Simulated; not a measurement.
Wanted: the native input for a run.

- Task: single point
- Functional: PBE
- Potentials or basis: all-electron LAPW, scalar-relativistic
- Cutoff: 201 eV (chosen from the basis error)
- Basis error allowed: 0.001 eV/atom
- k mesh: 7 × 7 × 7
- Occupations: fermi-dirac, width 0.05 eV
- Spin: no spin polarisation

The system is TaTe.

```
CELL_PARAMETERS angstrom
3.61695 0.00000 0.00000
0.00000 3.61695 0.00000
0.00000 0.00000 3.61695
ATOMIC_POSITIONS crystal
Ta 0.99440 0.00322 0.99910
Te 0.50813 0.50775 0.49983
```

The cell was built by a generator and needn't be a form met in nature.

The cell isn't the ideal one: atoms moved at random, drawn with an rms of 0.05 Å.

The input as run:

input.yaml

```yaml
crystal:
  lattice:
    - [3.61694559, 0.0, 0.0]
    - [0.0, 3.61694559, 0.0]
    - [0.0, 0.0, 3.61694559]
  atoms:
    - { symbol: Ta, position: [-0.005598, 0.003217, -0.0009] }
    - { symbol: Te, position: [0.508129, 0.507752, 0.499835] }
kpoints:
  mp_grid: { grid: [7, 7, 7] }
scf:
  occupations: { method: fermi_dirac, width: 0.05 }
hamiltonian:
  xc: pbe
  pseudopotentials: { kind: all_electron, lapw: { basis_error: 0.001 } }
output:
  forces: true
  stress: true
  eigenvalues: true
  populations: true
```

Potentials or basis: all-electron LAPW, scalar-relativistic.

Command:

```console
$ dft run input.yaml --threads 1 --pin off --max-ram 3072MiB --backend cpu --events-out ev --progress --plain --runs-dir out
```

Results of the run:

```yaml
Pressure: -16.3 GPa
Largest_force: 0.039 eV/Å
Band_gap_on_the_k_mesh: none (metal or under the smearing width)
```

Wall time 100 s on 1 thread of Arm Neoverse V2, on a shared host, peak memory 0.59 GiB.
